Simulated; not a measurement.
**HfH₂F₂: competing structures**

The calculation used DFT PBE, scalar-relativistic, plane waves, PAW. All cells share a 420 eV cutoff and Γ-centred k meshes spaced at most about 0.3 Å⁻¹ (about 0.25 or finer for metals, 2π included). No spin polarisation.

Energies over the elements count from the elements' standard structures at the same level (F₂, H₂ as molecules), with no fitted energy shifts.

These are static total energies at zero pressure. The comparison covers the computed candidates alone. No dispersion correction is applied, so the spacing and binding between layers, chains or molecules are poorly described (P-3m1, Immm at 21.8 Å³/atom), and this can change margins and order among such cells. Spin–orbit coupling, which can matter for Hf, is left out. Kohn–Sham gaps at this level usually fall short of measured ones. With hydrogen, zero-point motion can shift formation energies by some tens of meV/atom.

Invented guesses were relaxed alike, and ends that match in structure were merged. ΔE counts from the first row. Coordination counts F or H atoms around Hf (for each partner element, those within 1.25 times its shortest distance or 1.15 times the sum of covalent radii, where it is the nearest in units of that sum or under 1.3). The ends were matched against large subsets of the Crystallography Open Database and the Materials Project, so a missing match doesn't prove that a structure is unreported.

```tsv
#	reached from	type and space group	atoms	Å³/atom	coordination	ΔE (meV/atom)	gap on mesh (eV)	in databases
1	CdN2Cl2 type (Cmmm)	Cmmm (No. 65)	5	10.0	Hf 6	0	0.00	no match
2	Nd2SO2 type (P-3m1)	P-3m1 (No. 164)	5	11.2	Hf 12	118	1.86	no match
3	Na2NiO2 type (Immm)	Immm (No. 71)	5	21.8	Hf 4	321	0.00	no match
4	Y2TeS2 type (Immm)	Immm (No. 71)	5	10.4	Hf 6	504	0.00	no match
5	KFe2As2 type (I4/mmm)	I4/mmm (No. 139)	5	8.6	Hf 16	601	0.00	no match
6	NdNi2Sn2 type (I4/mmm)	I4/mmm (No. 139)	5	11.9	Hf 2	892	0.00	no match
```

The lowest: Space group Cmmm (No. 65), orthorhombic, a = 4.507 Å, b = 6.105 Å, c = 3.640 Å. Around Hf lie 2 H at 1.98 Å, 4 F at 2.12 Å and 4 H at 2.49 Å; around H lie 1 Hf at 1.98 Å, 1 H at 2.14 Å, 4 F at 2.41 Å, 2 H at 2.43 Å and 2 Hf at 2.49 Å; F has 2 Hf at 2.12 Å, 1 F at 2.19 Å, 1 F at 2.32 Å and 4 H at 2.41 Å. Its energy over the elements is −1.63 eV/atom. Whether it is stable depends on the other phases of the system, which aren't compared here. An observed structure of this formula, if there is one, may be missing.

```cif
data_structure
_symmetry_space_group_name_H-M 'P 1'
_symmetry_Int_Tables_number 1
_cell_length_a 3.7943
_cell_length_b 3.7943
_cell_length_c 3.6396
_cell_angle_alpha 90.000
_cell_angle_beta 90.000
_cell_angle_gamma 107.133
_cell_volume 50.07
loop_
_atom_site_label
_atom_site_type_symbol
_atom_site_fract_x
_atom_site_fract_y
_atom_site_fract_z
_atom_site_occupancy
Hf1 Hf 0.00000 0.00000 0.00000 1
H1 H 0.67509 0.32491 0.00000 1
H2 H 0.32491 0.67509 0.00000 1
F1 F 0.24255 0.24255 0.50000 1
F2 F 0.75745 0.75745 0.50000 1
```

The second: Space group P-3m1 (No. 164), trigonal, a = 3.238 Å, c = 6.193 Å. Hf is surrounded by 6 H at 1.95 Å and 6 F at 2.44 Å; around H lie 3 Hf at 1.95 Å, 4 F at 2.13 Å and 3 H at 2.17 Å; F is surrounded by 4 H at 2.13 Å and 3 Hf at 2.44 Å. Counting F or H atoms around Hf, the first has Hf 6 and the second has Hf 12. Cells relaxed within their symmetry can be saddle points.

```yaml
crystal:
  lattice:
    - [3.23766, 0.00000, 0.00000]
    - [-1.61883, 2.80390, 0.00000]
    - [0.00000, 0.00000, 6.19306]
  atoms:
    - { symbol: Hf, position: [0.00000, 0.00000, 0.00000] }
    - { symbol: H, position: [0.66667, 0.33333, 0.91084] }
    - { symbol: H, position: [0.33333, 0.66667, 0.08916] }
    - { symbol: F, position: [0.33333, 0.66667, 0.74566] }
    - { symbol: F, position: [0.66667, 0.33333, 0.25434] }
```

Some types were kept out of the candidates beforehand, so the set may lack a known form.
